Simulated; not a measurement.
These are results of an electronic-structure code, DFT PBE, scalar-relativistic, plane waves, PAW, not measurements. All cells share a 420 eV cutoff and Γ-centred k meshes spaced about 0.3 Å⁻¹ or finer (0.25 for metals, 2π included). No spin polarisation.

Relaxed structures of YRu₂Rh₄, with energies over the first row. Coordination counts all near atoms (those within 1.25 times the shortest distance at each site; a plus sign parts nearer from farther groups; a slash parts the counts of unlike sites).

```tsv
#	form	sites	V (Å³/atom)	coordination	ΔE (meV/atom)
1	I4/mmm	Y 2a; Ru 4d; Rh 8h	16.0	Y 4+8, Ru 10, Rh 9+2	0
2	P-3m1	Y 1b; Ru 2c; Rh 2d, 2d	15.3	Y 12, Ru 12, Rh 12	347
```

A further structure, relaxed alike:

```xyz
7
Lattice="4.1904 -4.9017 0.0000 4.1904 4.9017 0.0000 0.0000 0.0000 2.7990" Properties=species:S:1:pos:R:3 pbc="T T T"
Y     0.0000    0.0000    0.0000
Ru    2.0952   -2.4508    1.3995
Ru    2.0952    2.4508    1.3995
Rh    4.1904   -1.7642    0.0000
Rh    2.6546    0.0000    1.3995
Rh    5.7262    0.0000    1.3995
Rh    4.1904    1.7642    0.0000
```

Task: Place it among the others.

Result: It falls between rows 1 and 2, 328 meV/atom above row 1, with space group Cmmm (No. 65) and 16.4 Å³/atom. Counting all near atoms, this cell has Y 8, Ru 8, Rh 10+1/11 and row 1 has Y 4+8, Ru 10, Rh 9+2. Y is surrounded by 2 Y at 2.80 Å, 6 Rh at 3.00–3.14 Å and 8 Ru at 3.51 Å; Ru is surrounded by 6 Rh at 2.51–2.61 Å, 2 Ru at 2.80 Å and 4 Y at 3.51 Å; Rh on a site of symmetry m2m is surrounded by 4 Ru at 2.61 Å, 6 Rh at 2.73–2.80 Å and 1 Y at 3.14 Å; Rh on a site of symmetry 2mm is surrounded by 2 Ru at 2.51 Å, 6 Rh at 2.73–2.80 Å, 2 Y at 3.00 Å and 1 Rh at 3.07 Å.

The k mesh leaves some 4 meV/atom of noise in the energy of each metallic cell. Trial moments fell under 0.15 μB along the way in I4/mmm, Cmmm and P-3m1; another start might hold them. With atoms moved at random, row 1 came back. Row 2 and the further cell had no clear such test and can be saddle points.

Wall-clock times, where recorded: PBE single point (3 runs, 7 atoms), 11 to 42 s each on one thread; PBE cell relaxation (3 runs, 7 atoms), 60 s to 1.8 min each on one thread; PBE phonon run, 15 min on 3 threads. They ran on Intel Xeon 6975P-C (Granite Rapids). Launch command of the longest: `dft run input.yaml --threads 3 --pin off --max-ram 7680MiB --backend cpu --events-out ev --progress --plain --runs-dir out`. Each time covers all that its run computed. The hosts were shared, and the program was a development build.
